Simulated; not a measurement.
**Structure search: one WF3 candidate**

The calculation used an electronic-structure code, DFT PBE, scalar-relativistic, plane waves, PAW. Cutoff 420 eV, Gaussian smearing, Γ-centred meshes. Cell and atoms relax first on a coarse mesh, the cell is then made exact in the group found at 0.06 to 0.08 Å, and last on a converged mesh; the steps can't lower the symmetry of their start. No spin polarisation.

The guess for WF3 was proposed by analogy with related compounds (C2/m, No. 12). Its size is a guess.

```yaml
crystal:
  lattice:
    - [2.50000, -4.40000, 0.00000]
    - [2.50000, 4.40000, 0.00000]
    - [-1.54508, 0.00000, 4.75528]
  atoms:
    - { symbol: W, position: [0.14000, 0.86000, 0.00000] }
    - { symbol: W, position: [0.86000, 0.14000, 0.00000] }
    - { symbol: F, position: [0.77400, 0.77400, 0.78100] }
    - { symbol: F, position: [0.22600, 0.22600, 0.21900] }
    - { symbol: F, position: [0.57500, 0.92500, 0.21900] }
    - { symbol: F, position: [0.07500, 0.42500, 0.78100] }
    - { symbol: F, position: [0.42500, 0.07500, 0.78100] }
    - { symbol: F, position: [0.92500, 0.57500, 0.21900] }
```

Energies over the elements count from the elements' standard structures at the same level (F₂ as a molecule), with no fitted energy shifts.

Question: Which structure results?

Answer: The symmetry stays C2/m (No. 12). The volume per atom grows by 7.3 %, from 13.1 to 14.0 Å³. The shortest distance goes from 1.80 Å (W–F) to 2.07 Å (W–F). Conventional cell: a = 4.611 Å, b = 7.987 Å, c = 6.287 Å, β = 104.2°. W is surrounded by 6 F at 2.07 Å and 3 W at 2.66 Å; around F on a site of symmetry m lie 2 W at 2.07 Å; F on a site of symmetry 1 is surrounded by 2 W at 2.07 Å.

```xyz
8
Lattice="2.3056 -3.9933 0.0000 2.3056 3.9933 0.0000 -1.5462 0.0000 6.0937" Properties=species:S:1:pos:R:3 pbc="T T T"
W     2.3056    2.6623    0.0000
W     2.3056   -2.6623    0.0000
F     2.2763    0.0000    4.7120
F     0.7887    0.0000    1.3817
F     3.0645    1.3141    1.3827
F     0.0005    1.3141    4.7110
F     0.0005   -1.3141    4.7110
F     3.0645   -1.3141    1.3827
```

Question: How does it come out in energy, and is it a metal?

Answer: The energy over the elements is −2.084 eV/atom and the gap on the 10×10×6 mesh of the 8-atom cell is 0.52 eV.

Whether it is stable depends on the other phases of the system, which aren't compared here.

The last run used Gaussian smearing of 0.02 eV. No dispersion correction is applied, so the spacing and binding between layers, chains or molecules are poorly described. Spin–orbit coupling, which can matter for W, is left out. Kohn–Sham gaps at this level usually fall short of measured ones. A later test with randomly moved atoms came back to the same energy, though modes that don't fit the test's cell weren't probed.

Cost: 3 of the runs behind this (PBE cell relaxation; inputs of 8 atoms) needed 57 s to 7.7 min of wall time each, on one thread of Intel Xeon 6975P-C (Granite Rapids). Launch command: `dft run input.yaml --threads 1 --pin off --max-ram 2560MiB --backend cpu --events-out ev --progress --plain --runs-dir out`. The hosts were shared, so the times are rough. The program was a development build.
